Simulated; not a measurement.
## K2SnF6, a known structure type with other elements, at an estimated volume

```yaml
crystal:
  lattice:
    - [2.83084, 4.90315, 0.00000]
    - [-2.83084, 4.90316, 0.00000]
    - [0.00000, 0.00000, 4.68448]
  atoms:
    - { symbol: K, position: [0.33330, 0.33340, 0.70000] }
    - { symbol: K, position: [0.66670, 0.66660, 0.30000] }
    - { symbol: Sn, position: [0.00000, 0.00000, 0.00000] }
    - { symbol: F, position: [0.14800, 0.70400, 0.22000] }
    - { symbol: F, position: [0.14800, 0.14800, 0.22000] }
    - { symbol: F, position: [0.70400, 0.14800, 0.22000] }
    - { symbol: F, position: [0.85200, 0.29600, 0.78000] }
    - { symbol: F, position: [0.29600, 0.85200, 0.78000] }
    - { symbol: F, position: [0.85200, 0.85200, 0.78000] }
```

Method: r2SCAN, no spin polarisation; PAW, plane waves to 500 eV, 5×5×6 Γ-centred mesh, tetrahedron occupations, atoms fixed.

Q: Is it stable against the elements?

A: -2.60 eV an atom against the elements' usual phases (free molecules for gases, crystals otherwise, with no correction for O₂ or N₂), so it is bound against them; other compounds may still compete. Relaxing would lower it.

Q: Describe some of the short contacts.

A: Sn–F at 1.78 Å: least valence density 1.12 e/Å³ and ELF 0.23 there. K–F at 2.86 Å: least valence density 0.07 e/Å³ and ELF 0.02 there, a closed-shell (ionic or weak) contact. Both are smooth PAW fields, read partly inside the augmentation spheres.

Q: Where is the largest force?

A: The largest is on F7 (and as large on other atoms): 7.17 eV/Å, components (-5.20, 3.00, -3.91). It makes 178° with the line to a nearest neighbour, Sn3 at 1.78 Å, pointing away from it.

Q: Which element gives electrons and which takes them?

A: Bader charges in e: K +0.91, Sn +2.97, F -0.80. In the mean Sn gives up most and F takes most.

Q: What is the band gap?

A: The gap on the k mesh is 7.98 eV; the mesh may miss the band edges, so the true gap of this level can be smaller.

Q: Is the cell too large or too small?

A: The pressure is 30.6 GPa (compression positive), so with the atoms held at these fractions the cell would first expand; the forces are large, so a full relaxation may end otherwise. The principal stresses 29.1, 31.4, 31.4 GPa differ, so its shape would change too.

Origin: a known structure type with other elements, at an estimated volume, so it need not be a known compound. 

Timing: the run behind this (9 atoms in its input) took 83 s of wall time on one thread (processor not recorded). The program was a development build.
